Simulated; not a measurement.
Input

```yaml
crystal:
  lattice:
    - [4.6746489151, 0.0, 0.0]
    - [-2.3373244576, 4.0483647143, 0.0]
    - [0.0, 0.0, 2.5639834508]
  atoms:
    - { symbol: Nb, position: [1.0, 0.0, 1.0] }
    - { symbol: Nb, position: [0.3333333333, 0.6666666667, 0.5] }
    - { symbol: Nb, position: [0.6666666667, 0.3333333333, 0.5] }
hamiltonian:
  xc: r2scan
  pseudopotentials:
    kind: paw
    paw:
      Nb: "pseudopotentials/Nb.paw"
basis:
  ecutwfc: 500
  fft_grid_basis: typed
kpoints:
  mp_grid: { grid: [9, 9, 13], shift: [0, 0, 0] }
magnetization:
  spin_polarized: false
scf:
  occupations: { method: fermi_dirac, width: 0.1 }
  lower_state_search: "off"
output:
  stress: true
```

Output

```
Engine: dft, x86_64-unknown-linux-gnu
Pseudopotentials: kind: paw
Pseudopotential: Nb, paw, valence charge 13, recommended cutoff 500 eV (meta_gga) 
Functional definition: r2SCAN
  parameter k0 = 0.174
  parameter k1 = 0.065
  parameter a1 = 4.9479
  exchange = r2scan_x(k0 = k0, k1 = k1, a1 = a1)
  correlation = r2scan_c
Crystal: 3 atoms, lattice volume = 48.523 Å³
Basis set: ecut = 500 eV, 1251 PW (Γ), exchange–correlation on 144×144×80 points (64 copies of the dense FFT grid, shifted against one another)
Bands: 24, of which v1, the nominal top of the filled ones, is band 20 counted from 1 (19 counted from 0)
Symmetry: 24 space group operations
Space group: P6/mmm (ITA 191), of the structure as read, at distance tolerance 3.6e-5 Å
k-points: 84 of 1053
Non-local potential: Nb, projectors of the file, l = 0: 3, l = 1: 2, l = 2: 2, l = 3: 1
PAW form: soft (Blöchl's): semilocal exchange-correlation on the pseudo side does not see the compensation charge
PAW frozen core: Nb, regenerated for the run's functional (the file was generated under x = pbe(κ = 0.804, μ = 0.2195149727645171), c = pbe(β = 0.06672455060314922))
PAW one-centre angular grid: Nb, 590 points (default); XC on 160 Gauss nodes
Initial density: superposition of atomic densities (neutral atoms: chi_scale 0, normalization atom), corrected by the library's trained network
Initial wavefunctions: pseudopotential atomic-orbital guess
Functional: x = r2scan, c = r2scan; τ floored in thin density (d = 2e-4 eV/Å³)
SCF iter   1: F=-13689.839404 eV  HF=-13689.839309 eV  |F-HF|=9.47e-5  |Δ(HF+E_count)|=         —  Δρ=1.28e-2  dr2=5.52e-2  dr2_τ=5.00e-2  ethr=1.77e-3  ⟨swp⟩=5.1  Hψ=8860  notcnv=0
SCF iter   2: F=-13689.856678 eV  HF=-13689.857006 eV  |F-HF|=3.28e-4  |Δ(HF+E_count)|=   1.77e-2  Δρ=7.35e-3  dr2=1.46e-2  dr2_τ=1.05e-3  ethr=1.41e-4  ⟨swp⟩=1.9  Hψ=4038  notcnv=0
SCF iter   3: F=-13689.789702 eV  HF=-13689.870977 eV  |F-HF|=8.13e-2  |Δ(HF+E_count)|=   1.40e-2  Δρ=7.66e-3  dr2=8.93e-2  dr2_τ=5.07e-3  ethr=3.75e-5  ⟨swp⟩=2.0  Hψ=4339  notcnv=0  recentre
SCF iter   4: F=-13689.858984 eV  HF=-13689.859537 eV  |F-HF|=5.53e-4  |Δ(HF+E_count)|=   1.14e-2  Δρ=1.18e-3  dr2=9.91e-4  dr2_τ=6.85e-5  ethr=3.75e-5  ⟨swp⟩=2.0  Hψ=3268  notcnv=0
SCF iter   5: F=-13689.859645 eV  HF=-13689.859636 eV  |F-HF|=8.86e-6  |Δ(HF+E_count)|=   9.85e-5  Δρ=2.18e-4  dr2=9.80e-6  dr2_τ=2.65e-6  ethr=2.54e-6  ⟨swp⟩=2.2  Hψ=3213  notcnv=0
SCF iter   6: F=-13689.859647 eV  HF=-13689.859647 eV  |F-HF|=6.01e-7  |Δ(HF+E_count)|=   1.09e-5  Δρ=5.76e-5  dr2=5.25e-7  dr2_τ=1.05e-7  ethr=2.51e-8  ⟨swp⟩=2.1  Hψ=3462  notcnv=0
SCF iter   7: F=-13689.859647 eV  HF=-13689.859647 eV  |F-HF|=6.29e-9  |Δ(HF+E_count)|=   7.22e-7  Δρ=1.54e-5  dr2=5.76e-8  dr2_τ=1.29e-8  ethr=2.56e-10  ⟨swp⟩=4.5  Hψ=7417  notcnv=0
SCF 1 converged in 7 iterations: F = -13689.859647 eV  dr2 = 5.76e-8
SCF converged after 7 iterations
Free energy (F): -13689.859647 eV
Harris-Foulkes:  -13689.859647 eV  (|F-HF|=6.29e-9)
Internal energy: -13689.780209 eV  (E = F + TS)
E sigma→0 (E₀):  -13689.819928 eV
Entropy (-TS):   -0.079439 eV (-26.480 meV/atom)
Fermi energy:    20.295374 eV
--- Per-component energies (eV) ---
  E_band       = -144.515104
  E_kinetic    = 1199.060418
  E_local      = -1906.035340  (includes V_loc(G=0)·N_el)
  E_nonlocal   = 361.854946
  E_hartree    = 600.643344
  E_xc         = -514.351991
  E_vxc        = -718.379480  (∫ρ·V_xc dr)
  E_paw        = -9272.633255  (= ΣΔE_a)
  E_vpaw       = -327.581356  (= ΣTr[D̂ρ^β])
  E_aug_tail   = 0.000012  (compensation charges beyond the density's cutoff)
  E_vtau       = 45.277563  (kinetic-family band-sum trace: ∫τ·v_τ [+ j·A + Jᵃ·Aᵃ] dr)
  E_ewald      = -4157.741052
  E_core_change = -0.577292  (= ΣΔE_core)
  E_smearing   = -0.079439  (= −TS)
  E_closure    = 0.000000  (closes the sum)
  Σ components = -13689.859647   (vs F -13689.859647, Δ=0.00e0)
--- Stress (GPa, compression-positive) ---
       26.706247      -0.000000       0.000000
       -0.000000      26.706247       0.000000
        0.000000       0.000000      28.469167
  P = ⅓ Tr σ = 27.2939 GPa (272.939 kbar)
```

Command:

```sh
dft run input.yaml --threads 1 --pin off --max-ram 3584MiB --backend cpu --events-out ev --progress --plain --runs-dir out
```

On 1 thread of Intel(R) Xeon(R) Platinum 8259CL CPU @ 2.50GHz (Skylake/Cascade Lake) (shared host) this took about 20 s of wall time and 20 s of CPU time.
